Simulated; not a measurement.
# AlCl3: from the start to rest

Aim: in AlCl3, a structure type of another compound, with these elements put in, relax cell and atoms at 5 GPa, then read levels, charges and fields where it ends.

Program: an electronic-structure code. Level of theory: DFT, PBE, no spin polarisation, plane waves, PAW. These are calculated values, not measurements.

It takes space group C2/m (No. 12, monoclinic). Conventional cell: a = 6.101 Å, b = 10.686 Å, c = 6.089 Å, α = 90.00°, β = 108.99°, γ = 90.00°. Al (site symmetry 2) is surrounded by 6 Cl at 2.43 to 2.45 Å. Around Cl (site symmetry m) lie 2 Al at 2.45 Å. Cl (site symmetry 1) is surrounded by 2 Al at 2.43 to 2.44 Å.

Coordinates:

```
Al Cl
1.0
     6.10058    0.00000    0.00000
     3.05029   -5.34283    0.00000
     1.98127    0.00000   -5.75727
Al Cl
2 6
Direct
  0.16660 0.66680 0.00000
  0.83340 0.33320 0.00000
  0.23090 0.00000 0.75380
  0.76910 0.00000 0.24620
  0.92800 0.65080 0.75790
  0.42120 0.65080 0.24210
  0.07200 0.34920 0.24210
  0.57880 0.34920 0.75790
```

It starts from an earlier solution of the starting cell (checkpoint.read).

The structure above is the start of the run; the results belong to its end.

| quantity | value |
| --- | --- |
| moves | 5 |
| largest move | 0.02 Å (Cl) |
| space group (0.01 Å), before / after | C2/m / C2/m |
| cell | a = 5.813 Å, b = 5.809 Å, c = 5.835 Å, α = 80.55°, β = 70.84°, γ = 59.98° |
| volume | 20.14 Å³/atom (-14.1 %) |
| pressure at the end | 4.99 GPa |
| gap (mesh) | 4.89 eV, indirect |
| least direct gap | 5.01 eV |
| Bader charges | Al +2.41, Cl -0.81 to -0.80 e |

What this shows: The volume shrank by 14.1 %, and the largest move of an atom is 0.02 Å apart from the change of the cell. The run held to 4 symmetry operations, so a lower structure without them is not ruled out. It is gapped: 4.89 eV, with the least direct gap at 5.01 eV; within 0.7 eV of the edges the states project mainly on Cl p (98 %) below and Al s (53 %) and Cl p (29 %) above. A semilocal functional usually gives too small a gap. Al loses most charge (+2.41 e on average) and Cl gains most (-0.80 e).

Which input would start the first run of this session?

One input that does so (others would too):

Contents of input.yaml:

```yaml
crystal:
  lattice:
    - [6.100579, 0.0, 0.0]
    - [3.05029, -5.342826, 0.0]
    - [1.981266, 0.0, -5.757273]
  atoms:
    - { symbol: Al, position: [0.1666, 0.6668, 0.0] }
    - { symbol: Al, position: [0.8334, 0.3332, 0.0] }
    - { symbol: Cl, position: [0.2309, 0.0, 0.7538] }
    - { symbol: Cl, position: [0.7691, 0.0, 0.2462] }
    - { symbol: Cl, position: [0.928, 0.6508, 0.7579] }
    - { symbol: Cl, position: [0.4212, 0.6508, 0.2421] }
    - { symbol: Cl, position: [0.072, 0.3492, 0.2421] }
    - { symbol: Cl, position: [0.5788, 0.3492, 0.7579] }
  symmetry: { tolerance: 0.0003 }
kpoints:
  mp_grid: { grid: [4, 4, 4], shift: [0, 0, 0] }
magnetization:
  spin_polarized: false
scf:
  occupations: { method: fermi_dirac }
  lower_state_search: "off"
hamiltonian:
  pseudopotentials: { kind: paw }
  xc: pbe
basis:
  ecutwfc: 420
  fft_grid_basis: typed
relax:
  max_steps: 80
  cell: { p_target: 5.0 }
output:
  forces: true
  stress: true
  eigenvalues: true
  bader: true
  populations: true
  elf: true
  write_potential: true
  volumetric_format: npy
  dos:
    e_range: [-12, 8]
    de: 0.05
    projected: { site_lists: { Al: [Al], Cl: [Cl] } }
checkpoint:
  read: saved_state
```

The run is started by

```console
> dft run input.yaml --threads 2 --pin off --max-ram 3584MiB --backend cpu --events-out ev --progress --plain --runs-dir out
```

Cost: the run behind this (8 atoms in its input) took 78 s of wall time on 2 threads of Intel Xeon Platinum 8375C (Ice Lake). The host was shared, so the time is rough. The program was a development build.
